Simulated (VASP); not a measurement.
The system is TcS2.

```
Tc S
1.0
     1.83292    1.05823    5.54160
    -1.83292    1.05823    5.54160
     0.00000   -2.11647    5.54160
Tc S
1 2
Direct
  0.00000 0.00000 0.00000
  0.25200 0.25200 0.25200
  0.74800 0.74800 0.74800
```

The cell was built by a generator and needn't be a form met in nature.

| Item | Value |
| --- | --- |
| Program | VASP 6.6.1 |
| Task | relaxation of cell and atoms |
| Functional | LDA |
| Potentials or basis | VASP PAW LDA potentials, release 64 (Tc_pv, S) |
| Cutoff | 600 eV |
| k mesh | 9 × 9 × 9 |
| Occupations | fermi-dirac, width 0.05 eV |
| Spin | no spin polarisation |

At the start: pressure -19.0 GPa; volume 21.50 Å³/atom.

Q: Where does the relaxation end?

A: Over 29 steps the energy falls by 454.3 meV/atom and the volume is 15.62 Å³/atom (-27.4 %); space group R-3m (No. 166, to 0.05 Å).

Step by step:
```csv
step,energy change (eV),largest force (eV/Å),pressure (GPa),volume (Å³)
1,0.0000,1.5307,-19.02,64.49
2,0.9441,6.5620,60.21,43.38
3,-0.8810,0.6871,-1.17,54.30
4,-0.8837,0.8031,-0.12,53.95
5,-0.8841,0.8703,0.48,53.75
6,-1.0342,0.7350,-0.06,52.96
7,-1.3103,0.0143,-3.89,50.08
8,-1.3162,0.7628,-5.91,48.51
9,-1.3299,0.2351,-4.78,49.54
10,-1.2553,0.7522,11.45,44.38
11,-1.3593,0.1100,0.11,47.67
12,-1.3594,0.1166,0.11,47.63
13,-1.3352,0.4337,5.27,45.99
14,-1.3594,0.1240,0.23,47.59
15,-1.3600,0.0034,-0.12,47.40
16,-1.3600,0.0365,-0.02,47.45
17,-1.3605,0.0272,-0.11,47.42
18,-1.3616,0.0008,-0.35,47.32
19,-1.3623,0.0529,-0.81,47.12
20,-1.3624,0.0439,-0.71,47.08
21,-1.3626,0.0114,-0.29,46.94
22,-1.3627,0.0085,-0.33,46.92
23,-1.3627,0.0025,-0.26,46.89
24,-1.3626,0.0115,-0.09,46.84
25,-1.3627,0.0029,-0.19,46.88
26,-1.3627,0.0004,-0.21,46.89
27,-1.3627,0.0014,-0.20,46.88
28,-1.3628,0.0054,-0.13,46.87
29,-1.3628,0.0139,0.07,46.85
```

Final structure:
```
Tc S
1.0
     1.50923    0.87135    5.93713
    -1.50923    0.87135    5.93713
     0.00000   -1.74270    5.93713
Tc S
1 2
Direct
  0.00000 0.00000 0.00000
  0.24255 0.24255 0.24255
  0.75745 0.75745 0.75745
```

Caveat: the volume moved by over 15 % at a fixed basis, so the end points are rough.

The LDA cell relaxation behind this (3 atoms in its input) took 35 min of wall time on one MPI rank of Intel Xeon Platinum 8488C (Sapphire Rapids). Command: `mpirun -np 1 vasp_std > vasp.out`. The host was shared with other jobs, which can slow a run.
